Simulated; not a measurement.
## P2W, single run

The command:

```bash
dft run input.yaml --threads 1 --pin off --max-ram 2560MiB --backend cpu --events-out ev --progress --plain --runs-dir out
```

input.yaml:

```yaml
crystal:
  lattice:
    - [5.03038, 0.0, 0.0]
    - [0.049773, 3.228783, 0.0]
    - [0.0, 0.0, 15.182547]
  atoms:
    - { symbol: P, position: [0.87175, 0.858904, 0.317602] }
    - { symbol: P, position: [0.376101, 0.849739, 0.21413] }
    - { symbol: P, position: [0.199109, 0.356296, 0.041882] }
    - { symbol: P, position: [0.694741, 0.853509, 0.1143] }
    - { symbol: W, position: [0.001458, 0.359645, 0.196291] }
    - { symbol: W, position: [0.49418, 0.37167, 0.333171], spin: 1.6 }
kpoints:
  mp_grid: { grid: [4, 6, 1], shift: [0.0, 0.0, 0.0] }
magnetization:
  spin_polarized: true
scf:
  occupations: { method: fermi_dirac }
hamiltonian:
  pseudopotentials: { kind: paw }
  xc: pbe
  hubbard: { sites: [{ species: W, l: d, u_eff: 4.0 }], double_counting: fll }
basis:
  ecutwfc: 420
output:
  forces: true
  stress: true
  eigenvalues: true
```

Origin of the cell: a slab in vacuum, so it need not be a known compound.

The smearing width isn't typed, so it takes its default of 0.1 eV.

Output (shortened):

```
SCF iter   1: F=—  HF=-23780.390504 eV  Δρ=2.21e-2  dr2=9.77e0  dr2_m=2.87e-1  M=1.310 μB ∫|m|=1.792 μB
SCF iter   2: F=—  HF=-23779.816284 eV  Δρ=1.37e-2  dr2=3.71e0  dr2_m=1.30e-1  M=1.428 μB ∫|m|=2.005 μB
SCF iter   3: F=—  HF=-23780.441422 eV  Δρ=1.52e-2  dr2=2.04e1  dr2_m=8.37e-2  M=1.560 μB ∫|m|=2.250 μB
SCF iter   4: F=—  HF=-23779.844416 eV  Δρ=9.49e-3  dr2=5.92e0  dr2_m=3.52e-2  M=1.958 μB ∫|m|=2.588 μB
SCF iter   5: F=—  HF=-23779.824058 eV  Δρ=4.94e-3  dr2=1.10e0  dr2_m=6.11e-3  M=1.931 μB ∫|m|=2.759 μB
SCF iter   6: F=—  HF=-23779.821995 eV  Δρ=3.24e-3  dr2=7.21e-2  dr2_m=5.49e-3  M=2.056 μB ∫|m|=2.958 μB
SCF iter   7: F=—  HF=-23779.871957 eV  Δρ=1.30e-3  dr2=5.99e-3  dr2_m=1.64e-3  M=2.115 μB ∫|m|=3.079 μB
SCF iter   8: F=—  HF=-23779.906369 eV  Δρ=1.09e-3  dr2=2.25e-3  dr2_m=1.26e-3  M=2.171 μB ∫|m|=3.176 μB
SCF iter   9: F=—  HF=-23779.931248 eV  Δρ=8.69e-4  dr2=3.50e-3  dr2_m=8.51e-4  M=2.220 μB ∫|m|=3.248 μB
SCF iter  10: F=—  HF=-23779.950458 eV  Δρ=1.02e-3  dr2=4.02e-2  dr2_m=1.10e-3  M=2.224 μB ∫|m|=3.291 μB
[… 13 lines left out …]
SCF iter  24: F=—  HF=-23780.025464 eV  Δρ=6.39e-5  dr2=5.65e-5  dr2_m=4.28e-6  M=2.263 μB ∫|m|=3.825 μB
SCF iter  25: F=—  HF=-23780.025471 eV  Δρ=4.51e-5  dr2=1.85e-5  dr2_m=2.89e-6  M=2.263 μB ∫|m|=3.823 μB
SCF iter  26: F=—  HF=-23780.025487 eV  Δρ=3.59e-5  dr2=2.31e-5  dr2_m=9.73e-7  M=2.262 μB ∫|m|=3.823 μB
SCF iter  27: F=—  HF=-23780.025489 eV  Δρ=1.11e-5  dr2=2.21e-6  dr2_m=1.72e-7  M=2.262 μB ∫|m|=3.824 μB
SCF iter  28: F=—  HF=-23780.025490 eV  Δρ=8.46e-6  dr2=1.70e-6  dr2_m=8.91e-8  M=2.261 μB ∫|m|=3.824 μB
SCF iter  29: F=-23780.025490 eV  HF=-23780.025490 eV  Δρ=5.55e-6  dr2=5.79e-8  dr2_m=5.02e-8  M=2.261 μB ∫|m|=3.825 μB
SCF iter  30: F=—  HF=-23780.025490 eV  Δρ=5.65e-6  dr2=1.63e-6  dr2_m=2.26e-8  M=2.261 μB ∫|m|=3.825 μB  recentre
SCF iter  31: F=—  HF=-23780.025490 eV  Δρ=3.21e-6  dr2=3.32e-7  dr2_m=1.31e-8  M=2.261 μB ∫|m|=3.825 μB
SCF iter  32: F=—  HF=-23780.025490 eV  Δρ=2.47e-6  dr2=2.77e-7  dr2_m=3.44e-9  M=2.261 μB ∫|m|=3.825 μB
SCF iter  33: F=-23780.025490 eV  HF=-23780.025490 eV  Δρ=1.23e-6  dr2=7.39e-9  dr2_m=2.41e-9  M=2.261 μB ∫|m|=3.825 μB
SCF 1 converged in 33 iterations: F = -23780.025490 eV  dr2 = 7.39e-9
SCF converged after 33 iterations
Magnetization: 2.2608 μB (25.1304 up, 22.8696 down)
Absolute magnetization: 3.8338 μB (∫|ρ↑−ρ↓|, with the PAW one-centre terms)
Spin contamination: 0.7973 ħ² per cell (⟨S²⟩ above its minimum at these occupations)
Per-site moments (μB) at R_I (Å): [(-0.133737, 1.029671), (-0.073942, 0.910050), (0.010745, 1.050392), (-0.006714, 0.910050), (-0.262611, 1.028905), (1.737369, 1.008244)]
Free energy (F): -23780.025490 eV
Harris-Foulkes:  -23780.025490 eV  (|F-HF|=2.72e-9)
Internal energy: -23779.911654 eV  (E = F + TS)
E sigma→0 (E₀):  -23779.968572 eV
Entropy (-TS):   -0.113835 eV (-18.973 meV/atom)
Fermi energy:    2.372243 eV
--- Per-component energies (eV) ---
  E_band       = -798.726978
  E_kinetic    = 1176.342915
  E_local      = -16006.384177  (includes V_loc(G=0)·N_el)
  E_nonlocal   = 138.652325
  E_hartree    = 7446.255319
  E_xc         = -774.700524
  E_vxc        = -713.944130  (∫ρ·V_xc dr)
  E_hubbard    = 7.906909  (on-site DFT+U / exact-exchange correction)
  E_vhub       = -4.095358  (the Hubbard potential's part of the band-sum identity)
  E_paw        = -19403.394581  (= ΣΔE_a)
  E_vpaw       = -281.812378  (= ΣTr[D̂ρ^β])
  E_aug_tail   = -0.000101  (compensation charges beyond the density's cutoff)
  E_ewald      = 3635.410261
  E_smearing   = -0.113835  (= −TS)
  Σ components = -23780.025490   (vs F -23780.025490, Δ=0.00e0)
--- Forces (eV/Å), atoms counted from 1 ---
  atom   1  P      0.606632     0.032330     0.999907
  atom   2  P     -0.534861     0.318419    -0.547893
  atom   3  P     -0.212271     0.014273     1.290592
  atom   4  P      0.076533     0.183020    -0.098545
  atom   5  W     -0.063507    -0.289118    -0.734734
  atom   6  W      0.127484    -0.258924    -0.909294
  max |Σ_I F_I| component: 3.30e-5 eV/Å
--- Stress (GPa, compression-positive) ---
       -2.225814      -0.230348       1.065493
       -0.230348      -2.150922      -0.424657
        1.065495      -0.424657      -2.020878
  P = ⅓ Tr σ = -2.1325 GPa (-21.325 kbar)
Occupation matrices written to <dir>
```

Caveats: no dipole correction across the slab; no spin-orbit coupling, though heavy elements are present; one start, so the magnetic state may not be the lowest; stress and pressure are means over slab and vacuum; the k mesh is coarse if the cell is a metal.

It ran for 52 s on 1 thread of Intel(R) Xeon(R) Platinum 8259CL CPU @ 2.50GHz (Skylake/Cascade Lake) (shared host), peak memory 0.63 GiB, from the program's own first density.
